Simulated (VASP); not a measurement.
# Na: molecular dynamics with a monitored distance, by stops when the distance exceeds

Na, Im-3m (no. 229), 16 atoms in the cell. PBE, molecular dynamics; PAW potentials Na (PBE set).

| Stops when the distance exceeds (Å) | Largest distance met (Å) | Steps run | Mean temperature (K) | Time (s) |
|---|---|---|---|---|
| 3.931 | 3.936 | 19 | 668 | 26 |
| 5.933 | 3.953 | 80 | 480 | 103 |

Limits: row 1: 38 fs of 16 atoms are too short for converged averages; the distance is that to the nearest periodic copy, which so small a cell caps; row 2: 160 fs of 16 atoms are too short for converged averages.

## Input of the first row

INCAR:
```
SYSTEM = Na
GGA = PE
PREC = Normal
ENCUT = 200
EDIFF = 1E-5
NELMIN = 4
NELM = 60
ALGO = Fast
LREAL = Auto
LASPH = .TRUE.
ISMEAR = -1
SIGMA = 0.05
ISYM = 0
LWAVE = .FALSE.
LCHARG = .FALSE.
IBRION = 0
NSW = 80
POTIM = 2.0
TEBEG = 600
TEEND = 600
ISIF = 2
MDALGO = 1
ANDERSEN_PROB = 0.05
RANDOM_SEED = 612704 0 0
VALUE_MAX = 3.931
VALUE_MIN = 1.854
KPAR = 2
```

KPOINTS:
```
k-points
0
Monkhorst-Pack
  2 2 2
```

ICONST:
```
R 1 15 7
```

POSCAR:
```
Na
1.0
    8.5640000000      0.0000000000      0.0000000000
    0.0000000000      8.5640000000      0.0000000000
    0.0000000000      0.0000000000      8.5640000000
Na
16
Direct
    0.0000000000      0.0000000000      0.0000000000
    0.0000000000      0.0000000000      0.5000000000
    0.0000000000      0.5000000000      0.0000000000
    0.0000000000      0.5000000000      0.5000000000
    0.5000000000      0.0000000000      0.0000000000
    0.5000000000      0.0000000000      0.5000000000
    0.5000000000      0.5000000000      0.0000000000
    0.5000000000      0.5000000000      0.5000000000
    0.2500000000      0.2500000000      0.2500000000
    0.2500000000      0.2500000000      0.7500000000
    0.2500000000      0.7500000000      0.2500000000
    0.2500000000      0.7500000000      0.7500000000
    0.7500000000      0.2500000000      0.2500000000
    0.7500000000      0.2500000000      0.7500000000
    0.7500000000      0.7500000000      0.2500000000
    0.7500000000      0.7500000000      0.7500000000
```

Commands:
```
cat potpaw_PBE.64/Na/POTCAR > POTCAR
mpirun -np 2 vasp_std > vasp.out
```

Changes of the last row against the first:
```
- VALUE_MAX = 3.931
+ VALUE_MAX = 5.933
```

VASP 6.6.1 took 26 s on 2 cores (Intel Xeon 6975P-C (Granite Rapids)), a shared host.
